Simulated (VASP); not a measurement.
# AlCl (Fm-3m) in VASP: notebook, part 2 of 2

VASP 6.6.1. Earlier steps stand in the parts before.

## 3. Single point, HSE(alpha, omega)

Input file POSCAR:

```
AlCl
1.0
    0.0000000000      2.8486347600      2.8486347600
    2.8486347600      0.0000000000      2.8486347600
    2.8486347600      2.8486347600      0.0000000000
Al Cl
1 1
Direct
    0.5000000000      0.5000000000      0.5000000000
    0.0000000000      0.0000000000      0.0000000000
```

Input file INCAR.step1:

```
SYSTEM = AlCl
ALGO = Normal ; EDIFF = 1E-5
ENCUT = 520 ; GGA = PE
ISIF = 2 ; ISMEAR = -1
LASPH = .True. ; LCHARG = .False.
LREAL = .False. ; LWAVE = .True.
NBANDS = 12 ; NELM = 100
PREC = Accurate ; SIGMA = 0.05
```

Input file INCAR.step2:

```
SYSTEM = AlCl
AEXX = 0.5 ; ALGO = Normal
EDIFF = 1E-6 ; ENCUT = 520
GGA = PE ; HFSCREEN = 0.2
ISIF = 2 ; ISMEAR = -1
ISTART = 1 ; LASPH = .True.
LCHARG = .False. ; LHFCALC = .True.
LREAL = .False. ; LWAVE = .False.
NBANDS = 12 ; NELM = 100
PREC = Accurate ; PRECFOCK = Fast
SIGMA = 0.05
```

Input file KPOINTS:

```
k-points
0
Gamma
  4 4 4
  0 0 0
```

Potentials or basis: VASP PAW PBE potentials, release 64 (Al, Cl).

Run with:

```console
$ cat potpaw_PBE.64/Al/POTCAR potpaw_PBE.64/Cl/POTCAR > POTCAR
$ cp INCAR.step1 INCAR
$ mpirun -np 1 vasp_std > vasp.out
$ cp INCAR.step2 INCAR
$ mpirun -np 1 vasp_std > vasp.out
```

The run converged. Its results:

* Free energy: -8.3796 eV
* Pressure: 7.7 GPa
* Band gap on the k mesh: 0.65 eV, direct

Levels at points of the mesh, in eV from the valence-band top:
```tsv
k point	band 3	band 4	band 5	band 6	band 7	band 8
(0.00, 0.00, 0.00)	-6.48	-6.48	-5.34	6.55	6.55	6.55
(0.50, 0.00, 0.00)	-6.68	-6.68	0.00	0.65	3.31	3.31
(0.50, 0.50, 0.00)	-7.42	-7.42	-4.65	3.40	5.27	6.53
```

Caveat: the k mesh is coarse (spacing up to 0.48 Å⁻¹), so the values aren't converged, least of all with exact exchange; the PAW data sets were made with another functional, which shifts forces and pressure a little. A k mesh can miss the band edges.

## 4. Single point, HSE(alpha, omega)

POSCAR is that of step 3.

Input file INCAR.step1:

```
SYSTEM = AlCl
  PREC = Accurate
  ENCUT = 520
  EDIFF = 1E-5
  ISMEAR = -5
  SIGMA = 0.02
  LREAL = .FALSE.
  LASPH = .TRUE.
  NELM = 100
  ALGO = Normal
  ISIF = 2
  LWAVE = .TRUE.
  LCHARG = .FALSE.
  NBANDS = 12
  NELECT = 11.0
  GGA = PE
```

Input file INCAR.step2:

```
SYSTEM = AlCl
  PREC = Accurate
  ENCUT = 520
  EDIFF = 1E-6
  ISMEAR = -5
  SIGMA = 0.02
  LREAL = .FALSE.
  LASPH = .TRUE.
  NELM = 100
  ALGO = Normal
  ISIF = 2
  LWAVE = .FALSE.
  LCHARG = .FALSE.
  GGA = PE
  LHFCALC = .TRUE.
  HFSCREEN = 0.2
  AEXX = 0.05
  PRECFOCK = Fast
  NBANDS = 12
  NELECT = 11.0
  ISTART = 1
```

Input file KPOINTS:

```
Automatic mesh
0
G
  4 4 4
  0 0 0
```

Potentials or basis: VASP PAW PBE potentials, release 64 (Al, Cl).

Run with:

```console
$ cat potpaw_PBE.64/Al/POTCAR potpaw_PBE.64/Cl/POTCAR > POTCAR
$ cp INCAR.step1 INCAR
$ mpirun -np 1 vasp_std > vasp.out
$ cp INCAR.step2 INCAR
$ mpirun -np 1 vasp_std > vasp.out
```

OUTCAR:

```text
SYSTEM = AlCl
   PREC = Accurate
   ENCUT = 520
   EDIFF = 1E-6
   ISMEAR = -5
   LREAL = .FALSE.
   LASPH = .TRUE.
   NELM = 100
   ISIF = 2
   GGA = PE
   LHFCALC = .TRUE.
   HFSCREEN = 0.2
   AEXX = 0.05
   PRECFOCK = Fast
   NELECT = 11.0
   ISTART = 1

 ion  position               nearest neighbor table
   1  0.500  0.500  0.500-   2 2.85   2 2.85   2 2.85   2 2.85   2 2.85   2 2.85
   2  0.000  0.000  0.000-   1 2.85   1 2.85   1 2.85   1 2.85   1 2.85   1 2.85

[... 305 lines left out ...]
------------------------ aborting loop because EDIFF is reached ----------------------------------------

  FORCE on cell =-STRESS in cart. coord.  units (eV):
  Direction    XX          YY          ZZ          XY          YZ          ZX
  --------------------------------------------------------------------------------------
  -------------------------------------------------------------------------------------
  Total       11.8249033     11.8249033     11.8249033     -0.0000000      0.0000000      0.0000000
  in kB      409.7961512    409.7961512    409.7961512     -0.0000000      0.0000000      0.0000000
  external PRESSURE =     409.7961512 kB  Pullay stress =       0.0000000 kB

 VOLUME and BASIS-vectors are now :
 -----------------------------------------------------------------------------
  energy-cutoff  :      520.00
  volume of cell :       46.23
      direct lattice vectors                 reciprocal lattice vectors
     0.000000000  2.848634760  2.848634760    -0.175522677  0.175522677  0.175522677
     2.848634760  0.000000000  2.848634760     0.175522677 -0.175522677  0.175522677
     2.848634760  2.848634760  0.000000000     0.175522677  0.175522677 -0.175522677

 POSITION                                       TOTAL-FORCE (eV/Angst)
 -----------------------------------------------------------------------------------
      2.84863      2.84863      2.84863        -0.000000      0.000000     -0.000000
      0.00000      0.00000      0.00000         0.000000     -0.000000      0.000000
 -----------------------------------------------------------------------------------
    total drift:                               -0.000005     -0.000006     -0.000006

  FREE ENERGIE OF THE ION-ELECTRON SYSTEM (eV)
  ---------------------------------------------------
  free  energy   TOTEN  =        -0.0228487751 eV

  energy  without entropy=       -0.0228487751  energy(sigma->0) =       -0.02284878
```

These settings aren't checked as converged: the numbers below hold their error.

What came out:

```yaml
Free_energy: -0.0228 eV
Band_gap_on_the_k_mesh: none (metal or under the smearing width)
```

Caveat: the k mesh is coarse (spacing up to 0.48 Å⁻¹), so the values aren't converged, least of all with exact exchange; the cell is charged against a uniform background, so pressure and absolute levels hang on convention; the pressure on the cell as given is tens of GPa; the PAW data sets were made with another functional, which shifts forces and pressure a little; an odd number of electrons without spin polarisation forces a metal; a magnetic or distorted state may lie lower; tetrahedron occupations give inexact forces and stress in metals.
